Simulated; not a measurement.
**Zn₄S₃O under compression: one row to predict**

The structure comes from a generated guess, relaxed at this level; another structure or a mixture of phases may lie lower.

All numbers below come from DFT PBE, scalar-relativistic, plane waves, PAW. Plane waves to 420 eV, an 8×8×8 mesh through Γ for the 8-atom cell and 0.02 eV Gaussian smearing; no spin polarisation.

Space group I-42m (No. 121). a = 5.245 Å, b = 5.245 Å, c = 10.399 Å, α = 90.00°, β = 90.00°, γ = 90.00°
```
atom  site  symmetry       x       y       z
  Zn    8i       ..m  0.2764  0.2764  0.3852
   S    4d      -4..  0.5000  0.0000  0.2500
   S    2b      -42m  0.5000  0.5000  0.0000
   O    2a      -42m  0.0000  0.0000  0.0000
```

The cell was set to several volumes, with shape and atoms relaxed at each where symmetry leaves them free. Pressure is positive in compression, and energies count from the lowest row.

```tsv
row	V (Å³/atom)	P (GPa)	ΔE (meV/atom)	gap on mesh (eV)
1	15.735	13.68	81.7	1.67
2	16.272	9.38	43.3	1.60
3	16.808	?	?	?
4	17.345	2.64	4.3	1.43
5	17.881	0.02	0.0	1.34
6	18.417	-2.21	3.8	1.25
7	18.954	-4.10	14.4	1.17
8	19.669	-6.19	37.6	1.06
```

Question: Find B = −V·ΔP/ΔV from rows 4 and 6 and from rows 1 and 2, and from the two its slope B′ and its value B0 at zero pressure.

Answer: Rows 4 and 6 give −(17.345 + 18.417)/2 × (-2.21 − (2.64))/(18.417 − 17.345) = 80.9 GPa at a mean pressure of 0.22 GPa. Rows 1 and 2 give −(15.735 + 16.272)/2 × (9.38 − (13.68))/(16.272 − 15.735) = 128.1 GPa at a mean pressure of 11.53 GPa. So B′ = (128.1 − 80.9)/(11.53 − (0.22)) = 4.17 and B0 = 80.9 − 4.17 × (0.22) = 80.0 GPa. A third-order Birch–Murnaghan fit to all the energies gives B0 = 80.4 GPa and B′ = 4.4.

Question: Estimate the pressure and energy of row 3.

Answer: From row 5, V0 = 17.881 × (1 + (0.02)/80.0) = 17.885 Å³/atom. Murnaghan's form P = (B0/B′)·[(V0/V)^B′ − 1] gives (80.0/4.17) × [(17.885/16.808)^4.17 − 1] = 5.67 GPa; the computed pressure is 5.73 GPa, so the estimate is off by -0.06 GPa. The work of compression from row 4, with the mean of the two pressures, gives ΔE = 4.3 + (5.67 + 2.64)/2 × (17.345 − 16.808)/160.2 × 1000 = 18.2 meV/atom (1 eV/Å³ = 160.2 GPa); the computed value is 18.2 meV/atom.

Question: Fit the gap against pressure through the other rows and estimate it at the computed pressure of row 3.

Answer: Over the 7 rows the mean pressure is 1.8886 GPa and the mean gap is 1.360 eV. The sums of products of deviations are S_xx = 317.1 and S_xy = 9.555, so the slope is 9.555/317.1 = 0.03013 (r = 0.98, rms misfit 0.04 eV). At 5.73 GPa the line gives 1.360 + (0.03013) × (5.73 − 1.8886) = 1.48 eV. The computed value is 1.51 eV, so the line is off by -0.03 eV, less than the largest miss among the fitted rows (0.06 eV).

Kohn–Sham gaps at this level usually fall short of measured ones. All volumes keep the k mesh of the relaxed cell. A later test with randomly moved atoms came back to the same energy, though modes that don't fit the test's cell weren't probed.

Wall time of the runs with 8 atoms in the input, where recorded: PBE cell relaxation, 55 s; PBE fixed-volume relaxation (7 runs), 55 to 91 s each. They ran on one thread of Intel Xeon Platinum 8488C (Sapphire Rapids). Launch command: `dft run input.yaml --threads 1 --pin off --max-ram 2560MiB --backend cpu --events-out ev --progress --plain --runs-dir out`. The times give a sense of scale, and aren't a controlled comparison. The hosts were shared with other jobs. The program was a development build.
